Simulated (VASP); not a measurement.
# RuS₂: convergence, energy difference of two geometries

RuS₂, Pa-3 (no. 205), 12 atoms in the cell. SCAN, energy difference of two geometries; PAW potentials Ru_pv, S (PBE set). VASP 6.6.1.

Wanted: energy difference within 0.5 meV/atom.

What the run is for: energy difference; Second geometry: volume scaled by 1.04.

Caution: the series after EDIFF ran at its loose choice, so their scatter is partly unfinished convergence.

The series start from Plane-wave cutoff (eV): 340; k-point mesh: 4 × 4 × 4; Precision mode (PREC): Accurate; Electronic threshold (eV): 1e-6; Aspherical gradient terms in the spheres (LASPH): yes; Electronic algorithm: ALGO=Normal. Each series keeps the choices made before it, and each single choice may use up half of a tolerance. Times cover all steps of a run.

## Plane-wave cutoff (eV)

| Plane-wave cutoff (eV) | Energy difference (meV/atom) | Time (s) |
|---|---|---|
| 210 | 18.86 | 55 |
| 260 | 7.83 | 57 |
| 300 | 9.89 | 62 |
| 340 | 9.15 | 106 |
| 390 | 10.30 | 107 |
| 460 | 9.66 | 140 |
| 550 | 9.18 | 224 |
| 690 (reference) | 9.33 | 250 |

Chosen: 550, the loosest value from which every tighter one stays within half of the tolerance.

## k-point mesh

| k-point mesh | Energy difference (meV/atom) | Time (s) |
|---|---|---|
| 2 × 2 × 2 | 7.88 | 84 |
| 3 × 3 × 3 | 9.30 | 89 |
| 4 × 4 × 4 | 9.18 | 224 |
| 5 × 5 × 5 | 9.22 | 243 |
| 6 × 6 × 6 | 9.20 | 325 |
| 8 × 8 × 8 (reference) | 9.21 | 550 |

Chosen: 3 × 3 × 3.

## Precision mode (PREC)

| Precision mode (PREC) | Energy difference (meV/atom) | Time (s) |
|---|---|---|
| SingleN | 16.34 | 38 |
| Normal | 10.22 | 42 |
| Accurate (reference) | 9.30 | 89 |

Chosen: Accurate; the one before it in the list is off by more than half of the tolerance.

## Electronic threshold (eV)

| Electronic threshold (eV) | Energy difference (meV/atom) | Time (s) |
|---|---|---|
| 0.001 | 9.26 | 57 |
| 0.0001 | 9.30 | 64 |
| 1e-5 | 9.30 | 65 |
| 1e-6 | 9.30 | 89 |
| 1e-7 (reference) | 9.30 | 86 |

Chosen: 0.001.

## Aspherical gradient terms in the spheres (LASPH)

| Aspherical gradient terms in the spheres (LASPH) | Energy difference (meV/atom) | Time (s) |
|---|---|---|
| yes | 9.26 | 57 |
| no | 13.78 | 45 |

Chosen: yes; no other choice that stays within half of the tolerance saves 30 % of the time.

## Electronic algorithm

| Electronic algorithm | Energy difference (meV/atom) |
|---|---|
| ALGO=Normal | 9.26 |
| ALGO=Fast | 9.35 |
| ALGO=VeryFast | 9.29 |
| ALGO=All ISEARCH=1 | 9.30 |
| ALGO=All ISEARCH=0 | 9.30 |
| ALGO=Damped TIME=0.4 | 9.28 |
| ALGO=Damped TIME=0.1 | 9.32 |

Chosen: ALGO=Normal.

## All choices together

| Input | Energy difference (meV/atom) | Time (s) |
|---|---|---|
| the program's defaults (naive) | 12.17 | 9.1 |
| chosen settings | 9.26 | 57 |
| reference settings throughout | 9.33 | 762 |

The tolerance is met.

## The input

INCAR:
```
METAGGA = SCAN
ISMEAR = 0
SIGMA = 0.03
LWAVE = F
LCHARG = F
ISIF = 2
PREC = Accurate
LASPH = T
LREAL = F
ALGO = Normal
EDIFF = 0.001
NELM = 120
GGA_COMPAT = F
ENCUT = 550
EFERMI = MIDGAP
LMIXTAU = T
KPAR = 2
```

KPOINTS:
```
Automatic mesh
0
Gamma
  3 3 3
  0 0 0
```

POSCAR.step1:
```
RuS2
1.0
    5.6106000000      0.0000000000      0.0000000000
    0.0000000000      5.6106000000      0.0000000000
    0.0000000000      0.0000000000      5.6106000000
Ru S
4 8
Direct
    0.0000000000      0.5000000000      0.5000000000
    0.5000000000      0.5000000000      0.0000000000
    0.5000000000      0.0000000000      0.5000000000
    0.0000000000      0.0000000000      0.0000000000
    0.3883100000      0.1116900000      0.8883100000
    0.1116900000      0.8883100000      0.3883100000
    0.8883100000      0.3883100000      0.1116900000
    0.6116900000      0.6116900000      0.6116900000
    0.6116900000      0.8883100000      0.1116900000
    0.8883100000      0.1116900000      0.6116900000
    0.1116900000      0.6116900000      0.8883100000
    0.3883100000      0.3883100000      0.3883100000
```

POSCAR.step2:
```
RuS2
1.0
    5.6844321511      0.0000000000      0.0000000000
    0.0000000000      5.6844321511      0.0000000000
    0.0000000000      0.0000000000      5.6844321511
Ru S
4 8
Direct
    0.0000000000      0.5000000000      0.5000000000
    0.5000000000      0.5000000000      0.0000000000
    0.5000000000      0.0000000000      0.5000000000
    0.0000000000      0.0000000000      0.0000000000
    0.3883100000      0.1116900000      0.8883100000
    0.1116900000      0.8883100000      0.3883100000
    0.8883100000      0.3883100000      0.1116900000
    0.6116900000      0.6116900000      0.6116900000
    0.6116900000      0.8883100000      0.1116900000
    0.8883100000      0.1116900000      0.6116900000
    0.1116900000      0.6116900000      0.8883100000
    0.3883100000      0.3883100000      0.3883100000
```

Commands (each step's output is kept before the next begins):
```
cat potpaw_PBE.64/Ru_pv/POTCAR potpaw_PBE.64/S/POTCAR > POTCAR
cp POSCAR.step1 POSCAR
mpirun -np 8 vasp_std > vasp.out
cp POSCAR.step2 POSCAR
mpirun -np 8 vasp_std > vasp.out
```

The chosen input took VASP 6.6.1 57 s on 8 cores (Intel Xeon Platinum 8375C @ 2.90GHz (Ice Lake)), a shared host.

## An input that fails: smearing far too wide

It runs to its end, but against the unchanged starting input it is off by 14.92 meV/atom in the energy difference.

Changes against the starting input:
```
(all steps)
- ISMEAR = 0
- SIGMA = 0.03
- NELM = 120
+ ISMEAR = 1
+ SIGMA = 2.0
+ NELM = 98
```
